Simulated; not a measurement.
Two structures of KYSe₂ were relaxed with r2SCAN, without spin polarisation or spin-orbit coupling; one or both may be hypothetical.

- ordering on rocksalt (R-3m): space group R-3m (No. 166), trigonal; a = 4.200 Å, c = 22.831 Å in the conventional setting, 29.07 Å³ an atom. K has 6 Se at 3.30 Å; Y has 6 Se at 2.89 Å; Se has 3 Y at 2.89 Å and 3 K at 3.30 Å.
- ordering on rocksalt (P4/mmm): space group P4/mmm (No. 123), tetragonal; conventional cell a = 4.320 Å, c = 5.868 Å, 27.38 Å³ an atom. K is surrounded by 6 Se at 2.93–3.05 Å; Se is surrounded by 2 K at 2.93 Å and 4 Y at 3.05 Å; Y is surrounded by 6 Se at 2.93–3.05 Å; Se is surrounded by 2 Y at 2.93 Å and 4 K at 3.05 Å.

The second lies 332 meV an atom above the first.

Task: Which of the two does pressure favour?

Result: The denser one, ordering on rocksalt (P4/mmm): its volume is smaller by 29.07 − 27.38 = 1.69 Å³ an atom (5.8 %), so its enthalpy H = E + PV rises more slowly.

Task: Estimate the pressure at which their enthalpies meet, taking both as rigid.

Result: P ≈ ΔE/ΔV = 332 meV/1.69 Å³ = 196.4 meV/Å³, and 1 meV/Å³ is 0.16022 GPa: P ≈ 31.5 GPa. It is an estimate: the open phase usually compresses more, which shrinks ΔV and raises the pressure, and barriers, vibrations and other phases are left out.

Task: What does the energy difference amount to in temperature?

Result: ΔE/k_B = 332/0.08617 = 3853 K, or 12.8 times k_B T at 300 K (a scale, not a transition temperature); as a molar quantity, 32.0 kJ per mole of atoms.

Run times: 9 timed runs behind this (inputs of 4 atoms) took 11 s to 2.6 min of wall time each (median 40 s), on 2 threads of AMD EPYC (Zen 3) or Arm Neoverse N1. Of these: r2SCAN single point (2 runs), 18 to 40 s each; r2SCAN relaxation (2 runs), 46 to 84 s each. Each time covers all that its run computed. The hosts were shared, so the times are rough. The program was a development build.
